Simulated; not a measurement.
A single-point calculation of an ordered 6-atom cell of In3Sb2N on the zincblende lattice with a plane-wave code, at the level HSE06. The geometry is the r2SCAN minimum.

```yaml
crystal:
  lattice:
    - [-2.1368155924, 2.1368155924, 8.9684836862]
    - [2.1368155924, -2.1368155924, 8.9684836862]
    - [2.1368155924, 2.1368155924, -8.9684836862]
  atoms:
    - { symbol: "N", position: [0.0, 0.0, 0.0] }
    - { symbol: In, position: [0.5523856465, 0.0523856465, 0.5] }
    - { symbol: Sb, position: [0.652029155, 0.652029155, 0.0] }
    - { symbol: In, position: [0.25, 0.75, 0.5] }
    - { symbol: Sb, position: [0.347970845, 0.347970845, 0.0] }
    - { symbol: In, position: [0.9476143535, 0.4476143535, 0.5] }
kpoints:
  mp_grid: { grid: [6, 6, 6] }
  band_path:
    path:
      - [0.0, 0.0, 0.0]
      - [0.0, 0.0, 0.5]
      - [0.25, 0.25, 0.25]
      - [0.0, 0.5, 0.0]
      - [0.5, 0.5, -0.5]
      - [0.2641917533, 0.7358082467, -0.2641917533]
      - [-0.2641917533, 0.2641917533, 0.2641917533]
      - [-0.0283835065, 0.0283835065, 0.5]
      - [0.5, 0.5, -0.0283835065]
      - [0.2877725779, 0.7122274221, -0.2877725779]
    npoints: 1
hamiltonian:
  xc: hse06
scf:
  occupations: { method: fermi_dirac, width: 0.02 }
  n_extra_bands: 5
output:
  forces: true
  stress: true
  eigenvalues: true
```

In the abridged output below, numbers in square brackets stand for lines, or ends of lines, that were taken out.
```
scf.n_extra_bands = 5 over 37 filled bands (N_el = 74.0): the run solves 42 bands
Functional definition: HSE06
Crystal: 6 atoms, lattice volume = 163.800 Å³
Basis set: ecut = 420 eV, 3205 PW (Γ), FFT grids on a1+a3, a2+a3, a3
[1]
[warm-up without exact exchange]
SCF 1 converged in 12 iterations: F = -30145.104755 eV  dr2 = 2.19e-10
[exact exchange on]
Exchange kernel: α = 0.2500, screened, ω = 0.2079 Å⁻¹, Wigner–Seitz truncation, v(0) = 1046.8954 eV·Å³, q-mesh 6×6×6
SCF 2 stopped early in 8 iterations: F = -30165.293859 eV  dr2 = 8.17e-6
hybrid outer 1: dexx = +3.714e-2 eV, tail = 9.68e-5 eV
SCF 3 converged in 10 iterations: F = -30165.293317 eV  dr2 = 1.95e-10
hybrid outer 2: dexx = +2.380e-6 eV, tail = 2.48e-8 eV, Δε = 2.66e-3 eV, ΔF = 7.48e-3 eV/Å
Free energy (F): -30165.293317 eV
Internal energy: -30165.291387 eV  (E = F + TS)
E sigma→0 (E₀):  -30165.292352 eV
Entropy (-TS):   -0.001929 eV (-0.322 meV/atom)
[2]
--- Forces (eV/Å), atoms counted from 1 ---
[3]
--- Stress (GPa, compression-positive) ---
       -0.370954       0.000000       0.000000
        0.000000      -0.370954       0.000000
        0.000000       0.000000      -0.479114
  P = ⅓ Tr σ = -0.4070 GPa (-4.070 kbar)
--- Band table (eV; the first three rows and the last of 30) ---
[4]
```

The rows of the band table are 0: (0, 0, 0) = Γ, 1: (0, 0, 1/6), 2: (0, 0, 1/3), 29: (-1/2, -1/2, -1/2) = M.

**Question.** Fill in the blanks. They hold the forces, the Fermi energy and the band table, the symmetry found.

**Answer.**
```
[1]
Symmetry: 8 space group operations
Space group: I-4m2 (ITA 119)
[2]
Fermi energy:    7.913221 eV
[3]
  atom   1  N       0.00000      0.00000      0.00000
  atom   2  In      0.00000      0.00000      0.03721
  atom   3  Sb      0.00000      0.00000    -0.00321
  atom   4  In      0.00000      0.00000      0.00000
  atom   5  Sb      0.00000      0.00000      0.00321
  atom   6  In      0.00000      0.00000    -0.03721
[4]
  k-point 0: bands = […, 4.4035, 6.4873, 6.4873, 6.9487, 7.2297, 7.9661, 7.9661, 9.9473, 10.7141, 11.0620, …]
  k-point 1: bands = […, 4.4187, 5.5840, 5.6807, 6.0849, 6.6850, 7.1472, 8.9222, 10.8479, 11.1496, 11.5678, …]
  k-point 2: bands = […, 3.9816, 4.2089, 5.5274, 5.7296, 5.7901, 6.2675, 9.6200, 9.8993, 10.5746, 10.8500, …]
  k-point 29: bands = […, 4.3627, 5.7393, 6.7528, 6.7528, 7.6841, 7.6841, 9.2677, 9.5857, 10.6613, 10.8022, …]
```
The trailing digits, and the zero of the energies, depend on the potentials and thresholds.

HSE06 gives no gap: the lowest nominally empty band dips 0.12 eV below the top of the last filled one (its bottom at M–S (0.71 of the way from M), the top at Γ), so the cell is a metal or semimetal at this level. (A hybrid can keep a metallic filling that it started from; no other start was tried.) The mean stress, -0.4 GPa, is small, and the program warns that its thresholds are loose for a hybrid's stress. The largest force is 0.04 eV/Å.

Command: `dft run input.yaml --threads 4 --pin off --max-ram 6451MiB --backend cpu --events-out ev --progress --plain --runs-dir out`. It took 9.7 min on 4 threads of Arm Neoverse V2 (shared host); peak host memory 5.1 GiB.

These are computed values for a spin-unpolarised cell that may be hypothetical; none is a measurement.

No spin-orbit coupling is included; it can move band edges with weight on the heavy atoms by tenths of an eV.
